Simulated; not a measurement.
Compounds of Pd: energies of formation from the elements

All-electron LAPW under PBE, scalar-relativistic, energies extrapolated to zero smearing, at cells relaxed on PAW files: SbPd (P6_3/mmc), a = 4.14 Å, b = 4.14 Å, c = 5.69 Å, α = 90.00°, β = 90.00°, γ = 120.00°; HgPd (P4/mmm), a = 3.08 Å, b = 3.08 Å, c = 3.80 Å, α = 90.00°, β = 90.00°, γ = 90.00°; Te₂Pd (P-3m1), a = 4.10 Å, b = 4.10 Å, c = 5.23 Å, α = 90.00°, β = 90.00°, γ = 120.00°; SnPd₃ (Pm-3m), a = 4.04 Å, b = 4.04 Å, c = 4.04 Å, α = 90.00°, β = 90.00°, γ = 90.00°; Cu₃Pd (Pm-3m), a = 3.72 Å, b = 3.72 Å, c = 3.72 Å, α = 90.00°, β = 90.00°, γ = 90.00°.

The elements are taken as Cu fcc, Hg alpha-Hg, Pd fcc, Sb A7, Sn alpha-Sn, Te trigonal Te, by the same method, without zero-point or thermal terms. PBE lacks dispersion, which leaves layered or molecular solids underbound, be they references or the compound itself. The structures needn't be the ground states, and some are hypothetical. Spin–orbit coupling is left out, and cells without a listed moment are non-magnetic or ran without spin. k spacings are 0.16 to 0.3 Å⁻¹, smearing 0.02 to 0.05 eV.

| compound | ΔE LAPW (eV/atom) | PAW − LAPW (meV/atom) | V (Å³/atom) | volume change by scalar relativity (%) |
| --- | --- | --- | --- | --- |
| SbPd (P6_3/mmc) | -0.426 | -0.5 | 21.15 | – |
| HgPd (P4/mmm) | -0.183 | -0.5 | 18.01 | ? |
| Te₂Pd (P-3m1) | -0.326 | -0.9 | 25.36 | -0.9 |
| SnPd₃ (Pm-3m) | -0.506 | -0.1 | 16.48 | – |
| Cu₃Pd (Pm-3m) | ? | 0.1 | 12.87 | – |

**Question.** Give the missing entry: row "Cu₃Pd (Pm-3m)", column "ΔE LAPW (eV/atom)".

**Answer.** -0.100.

**Question.** Give the missing entry: row "HgPd (P4/mmm)", column "volume change by scalar relativity (%)".

**Answer.** -10.0.

Timing: 14 timed runs behind this (inputs of 2 to 4 atoms) needed 2.1 s to 4 min of wall time each (median 59 s), on 1 to 2 threads of AMD EPYC 9R45 (Zen 5) or Intel Xeon Platinum 8488C (Sapphire Rapids). Launch command of the longest: `dft run input.yaml --threads 2 --pin off --max-ram 5120MiB --backend cpu --events-out ev --progress --plain --runs-dir out`. The hosts were shared, so the times are rough. The program was a development build.
